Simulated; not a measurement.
# N started on an O site in cubic perovskite SrTiO3, 40 atoms, charge 0

All numbers below come from an electronic-structure code, DFT, PBEsol, PAW, plane waves.

Input file:

```yaml
crystal:
  lattice:
    - [7.782821, 0.000000, 0.000000]
    - [0.000000, 7.782821, 0.000000]
    - [0.000000, 0.000000, 7.782821]
  atoms:
    - { symbol: Sr, position: [0.001552, 0.001427, 0.999054] }
    - { symbol: Sr, position: [0.001758, 0.003408, 0.503021] }
    - { symbol: Sr, position: [0.997385, 0.495822, 0.002493] }
    - { symbol: Sr, position: [0.993864, 0.499705, 0.499950] }
    - { symbol: Sr, position: [0.498962, 0.000830, 0.999369] }
    - { symbol: Sr, position: [0.501407, 0.999991, 0.499667] }
    - { symbol: Sr, position: [0.498617, 0.499910, 0.004203] }
    - { symbol: Sr, position: [0.501729, 0.501122, 0.500193] }
    - { symbol: Ti, position: [0.252669, 0.250930, 0.251717], spin: 0.333 }
    - { symbol: Ti, position: [0.250277, 0.249442, 0.750416], spin: 0.333 }
    - { symbol: Ti, position: [0.248567, 0.747610, 0.250456] }
    - { symbol: Ti, position: [0.247549, 0.749897, 0.748141] }
    - { symbol: Ti, position: [0.749427, 0.245002, 0.255985] }
    - { symbol: Ti, position: [0.749174, 0.251355, 0.751479] }
    - { symbol: Ti, position: [0.750574, 0.751759, 0.246841] }
    - { symbol: Ti, position: [0.751617, 0.748522, 0.748047] }
    - { symbol: O, position: [0.251825, 0.251607, 0.000743] }
    - { symbol: O, position: [0.247782, 0.745803, 0.997305] }
    - { symbol: O, position: [0.252516, 0.755158, 0.500743] }
    - { symbol: O, position: [0.754336, 0.252458, 0.995746] }
    - { symbol: O, position: [0.748664, 0.249766, 0.496418] }
    - { symbol: O, position: [0.750723, 0.748270, 0.999453] }
    - { symbol: O, position: [0.750674, 0.753048, 0.498526] }
    - { symbol: O, position: [0.997269, 0.247955, 0.250589] }
    - { symbol: O, position: [0.007321, 0.252269, 0.749191] }
    - { symbol: O, position: [0.998949, 0.751462, 0.246350] }
    - { symbol: O, position: [0.999111, 0.747423, 0.752003] }
    - { symbol: O, position: [0.500336, 0.252163, 0.247198] }
    - { symbol: O, position: [0.499005, 0.247884, 0.747947] }
    - { symbol: O, position: [0.498114, 0.752324, 0.245698] }
    - { symbol: O, position: [0.501907, 0.747699, 0.750421] }
    - { symbol: O, position: [0.251107, 0.004389, 0.251627] }
    - { symbol: O, position: [0.249572, 0.997607, 0.747874] }
    - { symbol: O, position: [0.254740, 0.498822, 0.254267] }
    - { symbol: O, position: [0.252723, 0.498228, 0.752159] }
    - { symbol: O, position: [0.750348, 0.999070, 0.248527] }
    - { symbol: O, position: [0.749515, 0.998399, 0.747926] }
    - { symbol: O, position: [0.743394, 0.500408, 0.248482] }
    - { symbol: O, position: [0.749643, 0.496719, 0.748772] }
    - { symbol: N, position: [0.249145, 0.253854, 0.498135], spin: 0.333 }
  symmetry: { detect: false }
kpoints:
  mp_grid: { grid: [1, 1, 1], shift: [0.25, 0.25, 0.25] }
hamiltonian:
  xc: pbesol
magnetization:
  spin_polarized: true
scf:
  occupations: { method: fermi_dirac, width: 0.01 }
relax:
  f_tol: 0.03
  max_steps: 80
  escape_saddle: false
  adjacent_minimum: "off"
output:
  forces: true
  eigenvalues: true
  populations: true
```

Command:

```sh
dft run in.yaml --threads 8 --pin off --max-ram 17100MiB --runs-dir r --events-out ev --progress --plain
```

The program printed, less machine lines and repeats, with […] for rows cut from tables:

```
Pseudopotentials: kind: paw
Functional definition: PBEsol
  exchange = pbesol_x
  correlation = pbesol_c
Crystal: 40 atoms, lattice volume = 471.423 Å³
Basis set: ecut = 420 eV, 9171 PW (Γ), exchange–correlation on 108×108×108 points (8 copies of the dense FFT grid, shifted against one another)
Bands: 200, of which v1, the nominal top of the filled ones, is band 160 counted from 1 (159 counted from 0)
Symmetry: 1 space group operations
k-points: 1
Non-local potential: Sr, projectors of the file, l = 0: 3, l = 1: 2, l = 2: 2
Non-local potential: Ti, projectors of the file, l = 0: 3, l = 1: 2, l = 2: 3, l = 3: 1
[…]
Initial density: superposition of atomic densities (chi_scale 0.1, normalization cell, long waves kept (reshape's long-wave potential 0.09 eV rms))
Starting moments: Σ|m| = 0.999 μB on 3 of 40 sites
Initial wavefunctions: pseudopotential atomic-orbital guess
Functional: x = pbesol(κ = 0.804, μ = 0.12345679012345678), c = pbesol(β = 0.046)
SCF iter   1: F=—  HF=-61071.946235 eV  |F-HF|=—  |Δ(HF+E_count)|=         —  Δρ=3.02e-2 (↑2.84e-2 ↓3.02e-2)  dr2=1.33e1  dr2_m=2.22e-1  M=1.000 μB ∫|m|=1.080 μB  β_m=0.30  ethr=3.10e-3  ⟨swp⟩=7.0  Hψ=1743  notcnv=0  defer=15
Mixer restart at iter 1: flushing history
[…]
spin=Collinear: Resta preconditioning applied to the charge; magnetization (m = ρ↑ − ρ↓) channel mixes plain (no charge-response kernel on spin).
SCF iter   2: F=—  HF=-61072.183333 eV  |F-HF|=—  |Δ(HF+E_count)|=   2.37e-1  Δρ=2.05e-2 (↑1.93e-2 ↓2.05e-2)  dr2=6.53e0  dr2_m=1.22e-1  M=1.000 μB ∫|m|=1.069 μB  β_m=0.62  ethr=3.10e-3  ⟨swp⟩=3.0  Hψ=476  notcnv=0  defer=68
[…]
Mixer restart at iter 6: flushing history
[…]
SCF 1 converged in 12 iterations: F = -61072.704397 eV  dr2 = 1.72e-6
[…]
relax step   1: F+E_penalty+E_count = -61072.70439724 eV  Δ(F+E_penalty+E_count) = +0.000e0 eV  max|allowed force component| = 1.311e0 eV/Å  Δτ_max = 0.0000 Å  (12 SCF iters, dr2 threshold 2.25e-5 eV, accepted)
Initial density: handed on by an earlier stage of this run
Starting moments: Σ|m| = 0.999 μB on 3 of 40 sites; this step starts from the density that it was given
Initial wavefunctions: those handed on with the density
[…]
spin=Collinear: Resta preconditioning applied to the charge; magnetization (m = ρ↑ − ρ↓) channel mixes plain (no charge-response kernel on spin).
[…]
relax step   2: F+E_penalty+E_count = -61072.84622180 eV  Δ(F+E_penalty+E_count) = -1.418e-1 eV  max|allowed force component| = 5.523e-1 eV/Å  Δτ_max = 0.1087 Å  (9 SCF iters, dr2 threshold 1.00e-4 eV, accepted)
[…]
spin=Collinear: Resta preconditioning applied to the charge; magnetization (m = ρ↑ − ρ↓) channel mixes plain (no charge-response kernel on spin).
relax step   3: F+E_penalty+E_count = -61072.90966747 eV  Δ(F+E_penalty+E_count) = -6.345e-2 eV  max|allowed force component| = 2.506e-1 eV/Å  Δτ_max = 0.0481 Å  (9 SCF iters, dr2 threshold 1.91e-5 eV, accepted)
[…]
spin=Collinear: Resta preconditioning applied to the charge; magnetization (m = ρ↑ − ρ↓) channel mixes plain (no charge-response kernel on spin).
relax step   4: F+E_penalty+E_count = -61072.92341775 eV  Δ(F+E_penalty+E_count) = -1.375e-2 eV  max|allowed force component| = 1.773e-1 eV/Å  Δτ_max = 0.0159 Å  (8 SCF iters, dr2 threshold 1.11e-5 eV, accepted)
[…]
spin=Collinear: Resta preconditioning applied to the charge; magnetization (m = ρ↑ − ρ↓) channel mixes plain (no charge-response kernel on spin).
relax step   5: F+E_penalty+E_count = -61072.92951071 eV  Δ(F+E_penalty+E_count) = -6.093e-3 eV  max|allowed force component| = 1.299e-1 eV/Å  Δτ_max = 0.0160 Å  (6 SCF iters, dr2 threshold 6.47e-6 eV, accepted)
[…]
spin=Collinear: Resta preconditioning applied to the charge; magnetization (m = ρ↑ − ρ↓) channel mixes plain (no charge-response kernel on spin).
relax step   6: F+E_penalty+E_count = -61072.94183316 eV  Δ(F+E_penalty+E_count) = -1.232e-2 eV  max|allowed force component| = 6.672e-2 eV/Å  Δτ_max = 0.0278 Å  (10 SCF iters, dr2 threshold 8.44e-6 eV, accepted)
[…]
spin=Collinear: Resta preconditioning applied to the charge; magnetization (m = ρ↑ − ρ↓) channel mixes plain (no charge-response kernel on spin).
Mixer restart at iter 3: flushing history
relax step   7: F+E_penalty+E_count = -61072.94569097 eV  Δ(F+E_penalty+E_count) = -3.858e-3 eV  max|allowed force component| = 7.415e-2 eV/Å  Δτ_max = 0.0187 Å  (10 SCF iters, dr2 threshold 1.17e-6 eV, accepted)
[…]
spin=Collinear: Resta preconditioning applied to the charge; magnetization (m = ρ↑ − ρ↓) channel mixes plain (no charge-response kernel on spin).
Mixer restart at iter 2: flushing history
relax step   8: F+E_penalty+E_count = -61072.95328684 eV  Δ(F+E_penalty+E_count) = -7.596e-3 eV  max|allowed force component| = 1.296e-1 eV/Å  Δτ_max = 0.0405 Å  (11 SCF iters, dr2 threshold 1.45e-6 eV, accepted)
[…]
spin=Collinear: Resta preconditioning applied to the charge; magnetization (m = ρ↑ − ρ↓) channel mixes plain (no charge-response kernel on spin).
relax step   9: F+E_penalty+E_count = -61072.96014031 eV  Δ(F+E_penalty+E_count) = -6.853e-3 eV  max|allowed force component| = 2.633e-1 eV/Å  Δτ_max = 0.0483 Å  (7 SCF iters, dr2 threshold 1.68e-5 eV, accepted)
[…]
spin=Collinear: Resta preconditioning applied to the charge; magnetization (m = ρ↑ − ρ↓) channel mixes plain (no charge-response kernel on spin).
relax step  10: F+E_penalty+E_count = -61072.97666799 eV  Δ(F+E_penalty+E_count) = -1.653e-2 eV  max|allowed force component| = 1.358e-1 eV/Å  Δτ_max = 0.0197 Å  (5 SCF iters, dr2 threshold 6.93e-5 eV, accepted)
[…]
spin=Collinear: Resta preconditioning applied to the charge; magnetization (m = ρ↑ − ρ↓) channel mixes plain (no charge-response kernel on spin).
relax step  11: F+E_penalty+E_count = -61072.96608920 eV  Δ(F+E_penalty+E_count) = +1.058e-2 eV  max|allowed force component| = 2.305e-1 eV/Å  Δτ_max = 0.1584 Å  (12 SCF iters, dr2 threshold 4.91e-6 eV, rejected (line search))
[…]
spin=Collinear: Resta preconditioning applied to the charge; magnetization (m = ρ↑ − ρ↓) channel mixes plain (no charge-response kernel on spin).
Mixer restart at iter 2: flushing history
relax step  12: F+E_penalty+E_count = -61073.00360203 eV  Δ(F+E_penalty+E_count) = -2.693e-2 eV  max|allowed force component| = 7.937e-2 eV/Å  Δτ_max = 0.0792 Å  (12 SCF iters, accepted)
[…]
spin=Collinear: Resta preconditioning applied to the charge; magnetization (m = ρ↑ − ρ↓) channel mixes plain (no charge-response kernel on spin).
relax step  13: F+E_penalty+E_count = -61072.98168863 eV  Δ(F+E_penalty+E_count) = +2.191e-2 eV  max|allowed force component| = 2.860e-1 eV/Å  Δτ_max = 0.0647 Å  (9 SCF iters, dr2 threshold 1.68e-6 eV, rejected (line search))
[…]
spin=Collinear: Resta preconditioning applied to the charge; magnetization (m = ρ↑ − ρ↓) channel mixes plain (no charge-response kernel on spin).
relax step  14: F+E_penalty+E_count = -61073.00882961 eV  Δ(F+E_penalty+E_count) = -5.228e-3 eV  max|allowed force component| = 9.553e-2 eV/Å  Δτ_max = 0.0234 Å  (11 SCF iters, accepted)
[…]
spin=Collinear: Resta preconditioning applied to the charge; magnetization (m = ρ↑ − ρ↓) channel mixes plain (no charge-response kernel on spin).
relax step  15: F+E_penalty+E_count = -61073.00921413 eV  Δ(F+E_penalty+E_count) = -3.845e-4 eV  max|allowed force component| = 1.058e-1 eV/Å  Δτ_max = 0.0091 Å  (6 SCF iters, dr2 threshold 3.12e-6 eV, accepted)
[…]
spin=Collinear: Resta preconditioning applied to the charge; magnetization (m = ρ↑ − ρ↓) channel mixes plain (no charge-response kernel on spin).
relax step  16: F+E_penalty+E_count = -61072.99286591 eV  Δ(F+E_penalty+E_count) = +1.635e-2 eV  max|allowed force component| = 2.543e-1 eV/Å  Δτ_max = 0.0557 Å  (9 SCF iters, dr2 threshold 1.12e-5 eV, rejected (line search))
[…]
spin=Collinear: Resta preconditioning applied to the charge; magnetization (m = ρ↑ − ρ↓) channel mixes plain (no charge-response kernel on spin).
relax step  17: F+E_penalty+E_count = -61073.01296726 eV  Δ(F+E_penalty+E_count) = -3.753e-3 eV  max|allowed force component| = 5.255e-2 eV/Å  Δτ_max = 0.0207 Å  (11 SCF iters, accepted)
[…]
spin=Collinear: Resta preconditioning applied to the charge; magnetization (m = ρ↑ − ρ↓) channel mixes plain (no charge-response kernel on spin).
relax step  18: F+E_penalty+E_count = -61073.01805093 eV  Δ(F+E_penalty+E_count) = -5.084e-3 eV  max|allowed force component| = 8.990e-2 eV/Å  Δτ_max = 0.0375 Å  (12 SCF iters, accepted)
[…]
spin=Collinear: Resta preconditioning applied to the charge; magnetization (m = ρ↑ − ρ↓) channel mixes plain (no charge-response kernel on spin).
relax step  19: F+E_penalty+E_count = -61073.02034920 eV  Δ(F+E_penalty+E_count) = -2.298e-3 eV  max|allowed force component| = 7.633e-2 eV/Å  Δτ_max = 0.0188 Å  (7 SCF iters, dr2 threshold 1.99e-6 eV, accepted)
[…]
spin=Collinear: Resta preconditioning applied to the charge; magnetization (m = ρ↑ − ρ↓) channel mixes plain (no charge-response kernel on spin).
relax step  20: F+E_penalty+E_count = -61072.98428984 eV  Δ(F+E_penalty+E_count) = +3.606e-2 eV  max|allowed force component| = 2.342e-1 eV/Å  Δτ_max = 0.0844 Å  (9 SCF iters, dr2 threshold 4.20e-6 eV, rejected (line search))
[…]
spin=Collinear: Resta preconditioning applied to the charge; magnetization (m = ρ↑ − ρ↓) channel mixes plain (no charge-response kernel on spin).
relax step  21: F+E_penalty+E_count = -61073.02757288 eV  Δ(F+E_penalty+E_count) = -7.224e-3 eV  max|allowed force component| = 6.943e-2 eV/Å  Δτ_max = 0.0422 Å  (12 SCF iters, accepted)
[…]
spin=Collinear: Resta preconditioning applied to the charge; magnetization (m = ρ↑ − ρ↓) channel mixes plain (no charge-response kernel on spin).
relax step  22: F+E_penalty+E_count = -61073.01885214 eV  Δ(F+E_penalty+E_count) = +8.721e-3 eV  max|allowed force component| = 1.277e-1 eV/Å  Δτ_max = 0.0346 Å  (9 SCF iters, dr2 threshold 3.48e-6 eV, rejected (line search))
[…]
spin=Collinear: Resta preconditioning applied to the charge; magnetization (m = ρ↑ − ρ↓) channel mixes plain (no charge-response kernel on spin).
relax step  23: F+E_penalty+E_count = -61073.02873080 eV  Δ(F+E_penalty+E_count) = -1.158e-3 eV  max|allowed force component| = 3.780e-2 eV/Å  Δτ_max = 0.0162 Å  (11 SCF iters, accepted)
[…]
spin=Collinear: Resta preconditioning applied to the charge; magnetization (m = ρ↑ − ρ↓) channel mixes plain (no charge-response kernel on spin).
relax step  24: F+E_penalty+E_count = -61073.02744066 eV  Δ(F+E_penalty+E_count) = +1.290e-3 eV  max|allowed force component| = 1.048e-1 eV/Å  Δτ_max = 0.0211 Å  (10 SCF iters, rejected (line search))
[…]
spin=Collinear: Resta preconditioning applied to the charge; magnetization (m = ρ↑ − ρ↓) channel mixes plain (no charge-response kernel on spin).
[…]
SCF 25 converged in 9 iterations: F = -61073.028994 eV  dr2 = 2.98e-8
  greatest PAW one-centre occupation: 0.999 electrons in one spin orbital (limit 2), on the Ti atom at site 11 (counted from 0), in its partial waves of l = 0
relax step  25: F+E_penalty+E_count = -61073.02899370 eV  Δ(F+E_penalty+E_count) = -2.629e-4 eV  max|allowed force component| = 3.573e-2 eV/Å  Δτ_max = 0.0049 Å  (9 SCF iters, accepted)
[…]
preconditioner: auto → Resta (q_TF=auto, 2.556 Å⁻¹)  ε∞=5.7  [insulator: Δε(μ)=0.367 eV  Ē_g=12.193 eV  σ=0.010 eV  W_gap=1.00  n_scr=146 (ndim 8)  ℏωp=26.4 eV  f_vac=0.000  D(μ)=0.00/eV (n_scr^D=0)  ε∞_Penn≈5.7]
spin=Collinear: Resta preconditioning applied to the charge; magnetization (m = ρ↑ − ρ↓) channel mixes plain (no charge-response kernel on spin).
[…]
SCF iter   8: F=—  HF=-61073.028918 eV  |F-HF|=—  |Δ(HF+E_count)|=   5.08e-8  Δρ=2.04e-6 (↑1.77e-6 ↓2.04e-6)  dr2=1.06e-7  dr2_m=6.15e-10  M=1.000 μB ∫|m|=1.187 μB  β_m=0.77  ethr=1.93e-11  ⟨swp⟩=2.0  Hψ=644  notcnv=0  defer=68
SCF iter   9: F=-61073.028918 eV  HF=-61073.028918 eV  |F-HF|=2.90e-8  |Δ(HF+E_count)|=   9.34e-9  Δρ=1.10e-6 (↑8.97e-7 ↓1.10e-6)  dr2=3.33e-8  dr2_m=3.42e-10  M=1.000 μB ∫|m|=1.187 μB  ethr=1.93e-11  ⟨swp⟩=10.0  Hψ=1665  notcnv=0
SCF 26 converged in 9 iterations: F = -61073.028918 eV  dr2 = 3.33e-8
relax step  26: F+E_penalty+E_count = -61073.02891814 eV  Δ(F+E_penalty+E_count) = +7.556e-5 eV  max|allowed force component| = 2.704e-2 eV/Å  Δτ_max = 0.0105 Å  (9 SCF iters, accepted)
SCF converged after 9 iterations
Magnetization: 1.0000 μB (160.0000 up, 159.0000 down)
Absolute magnetization: 1.1878 μB (∫|ρ↑−ρ↓|, with the PAW one-centre terms)
Spin contamination: 0.0067 ħ² per cell (⟨S²⟩ above its minimum at these occupations)
Per-site moments (μB) at R_I (Å): [(0.0005362422249112768, 1.0679225520493694), (0.0013256903359611671, 1.0673409124053181), (0.00027056355923417934, 1.0644049149110042), (0.0009427524474487496, 1.064833646541639), (0.0001854879393412626, 1.0524978206931388), (0.005625995273934304, 1.0649474565108217), (0.00013568421039970095, 1.0499592136649043), (0.0008856590428967023, 1.0651333277565098), (-0.0
Free energy (F): -61073.028918 eV
Harris-Foulkes:  -61073.028918 eV  (|F-HF|=2.90e-8)
Internal energy: -61073.028918 eV  (E = F + TS)
E sigma→0 (E₀):  -61073.028918 eV
Fermi energy:    10.409593 eV
--- Per-component energies (eV) ---
  E_band       = -1606.266962
  E_kinetic    = 8327.261888
  E_local      = -18781.942946  (includes V_loc(G=0)·N_el)
  E_nonlocal   = 2813.089481
  E_hartree    = 6536.765644
  E_xc         = -3914.827949
  E_vxc        = -4534.598745  (∫ρ·V_xc dr)
  E_paw        = -32940.623843  (= ΣΔE_a)
  E_vpaw       = -2503.661743  (= ΣTr[D̂ρ^β])
  E_aug_tail   = 0.056832  (compensation charges beyond the density's cutoff)
  E_ewald      = -23115.837600
  E_core_change = 3.029575  (= ΣΔE_core)
  E_smearing   = -0.000000  (= −TS)
  E_closure    = 0.000000  (closes the sum)
  Σ components = -61073.028918   (vs F -61073.028918, Δ=0.00e0)
--- Forces (eV/Å), atoms counted from 1 ---
  atom   1  Sr     0.00399381    -0.00623602    -0.00394939
  atom   2  Sr     0.00417739     0.00177602     0.00512136
[…]
  atom  39  O     -0.00006921    -0.00997973     0.00380168
  atom  40  N      0.01564642     0.00145053     0.00244940
  max |Σ_I F_I| component: 8.56e-5 eV/Å
--- Band table (eV) ---
  k-point 0 ↑: bands = ["-46.1421", "-46.1308", "-46.0845", "-46.0829", "-45.9908", "-45.9891", "-45.7884", "-45.7417", "-22.6104", "-22.6034", "-22.5999", "-22.5766", "-22.5721", "-22.5593", "-22.5548", "-22.5435", "-22.5303", "-22.5184", "-22.5004", "-22.4955", "-22.4838", "-22.4723", "-22.4585", "-22.4405", "-22.4304", "-22.4221", "-22.4052", "-22.3897", "-22.3865", "-22.3808", "-22.3763", "-22 …
  k-point 0 ↓: bands = ["-46.1457", "-46.1334", "-46.0848", "-46.0833", "-45.9929", "-45.9908", "-45.8106", "-45.7677", "-22.6128", "-22.6053", "-22.6013", "-22.5785", "-22.5740", "-22.5603", "-22.5557", "-22.5456", "-22.5307", "-22.5197", "-22.5012", "-22.4962", "-22.4851", "-22.4739", "-22.4590", "-22.4422", "-22.4312", "-22.4227", "-22.4060", "-22.3893", "-22.3872", "-22.3815", "-22.3767", "-22 …
--- Relaxed structure (26 steps of the walk, 20 accepted, 0 SCFs on fresh bases) ---
  F+E_penalty+E_count = -61073.02891814 eV   max|allowed force component| = 2.704e-2 eV/Å
  atoms:
    - { symbol: Sr, position: [0.0027786706773610848, 0.0046869031867215385, 1.0023664633118785] }
    - { symbol: Sr, position: [0.0005829341977550569, 0.006000668268545562, 0.5017168833745355] }
    - { symbol: Sr, position: [1.0016741602829942, 0.5007644285372824, 0.002985265579537935] }
    - { symbol: Sr, position: [0.9994419606098536, 0.5017797838145831, 0.5035873143732009] }
    - { symbol: Sr, position: [0.5054370964682122, 0.0033195037195337014, 1.0040215415912088] }
    - { symbol: Sr, position: [0.509275997927889, 1.0018639325054002, 0.5041771353890508] }
    - { symbol: Sr, position: [0.5053939182037287, 0.5032738042091949, 0.0014254814303721797] }
    - { symbol: Sr, position: [0.5068088600070312, 0.5027567067924639, 0.5015642979803349] }
    - { symbol: Ti, position: [0.25575583022263115, 0.2530138589834644, 0.24946790812898953] }
    - { symbol: Ti, position: [0.25593440830574044, 0.25372415511384555, 0.7530813967930722] }
    - { symbol: Ti, position: [0.2547873975876996, 0.7540693152615389, 0.25617851554295945] }
    - { symbol: Ti, position: [0.2551298346224611, 0.752598038091305, 0.7520968771844609] }
    - { symbol: Ti, position: [0.7539513137634776, 0.25390902271973165, 0.25251762102940717] }
    - { symbol: Ti, position: [0.7542716990071221, 0.25427694060821665, 0.7552037349337826] }
    - { symbol: Ti, position: [0.7554135457462234, 0.75415515296956, 0.2534588717259152] }
    - { symbol: Ti, position: [0.7557480095037531, 0.7536779737980901, 0.7545211416719584] }
    - { symbol: O, position: [0.22667233780998522, 0.25730590768640066, -0.002265793846088212] }
    - { symbol: O, position: [0.26103006140668117, 0.7375281025425803, 0.9980700894734547] }
    - { symbol: O, position: [0.2316580656793481, 0.7573742825403607, 0.4979932157908371] }
    - { symbol: O, position: [0.7649848269316921, 0.23723824190942935, 0.9973148440642706] }
    - { symbol: O, position: [0.7295042469992301, 0.25686425550005976, 0.49732478421860277] }
    - { symbol: O, position: [0.732616236466332, 0.7575457782753356, 0.9976056673459248] }
    - { symbol: O, position: [0.7616749934376119, 0.7383483310545209, 0.4974652458703688] }
    - { symbol: O, position: [0.9946397064225571, 0.2327744358005888, 0.25867492503211315] }
    - { symbol: O, position: [-0.004902414896126483, 0.2639849022452229, 0.7347735938945399] }
    - { symbol: O, position: [0.9982346341938981, 0.7621475690799273, 0.23260584813061888] }
    - { symbol: O, position: [0.9979556446809453, 0.7319340174455986, 0.7619462920016472] }
    - { symbol: O, position: [0.49974950564869286, 0.26174171799249923, 0.2218585889651101] }
    - { symbol: O, position: [0.49932783546411447, 0.23287432200822564, 0.7700440399311799] }
    - { symbol: O, position: [0.4970334076582072, 0.7334074906627709, 0.261893883849023] }
    - { symbol: O, position: [0.4971559691093959, 0.761790505705542, 0.7327679212915686] }
    - { symbol: O, position: [0.26304864732484207, -0.0012318548372814238, 0.24315663556694392] }
    - { symbol: O, position: [0.2335737447435411, 0.9982647120306539, 0.7529691541213372] }
    - { symbol: O, position: [0.2338397866668297, 0.4966729568209813, 0.2637619969768969] }
    - { symbol: O, position: [0.26268288543231055, 0.4976817793501674, 0.7330902039109127] }
    - { symbol: O, position: [0.7326205809630181, 0.9970520100910629, 0.25712949124200624] }
    - { symbol: O, position: [0.7625132358411427, 0.9971203323517919, 0.7375069046719829] }
    - { symbol: O, position: [0.7616605189919473, 0.4987872141442502, 0.23766395383603953] }
    - { symbol: O, position: [0.7320486188863559, 0.4987741830615116, 0.7570446841811823] }
    - { symbol: N, position: [0.26213828700351083, 0.239665617958318, 0.4983653794388591] }
--- Löwdin populations: 40 sites ---
  site symbol       q [e]    m [muB]
     0     Sr      8.2745    -0.0001
     1     Sr      8.2757     0.0002
[…]
    38      O      6.8586     0.0007
    39      N      5.8250     0.6912
  spilling = 0.008277 (of n_electrons = 319.000000)
```

Total energies depend on the potentials used, so only differences within one code and one set of settings carry meaning.

One k point and one spin start were run, so the state needn't be the lowest, and an added charge can sit in a band of the host.

Time: 2.3 min of wall time on 8 threads of a Platinum 8375C processor, on a host shared with other runs; peak host memory 1.4 GiB.
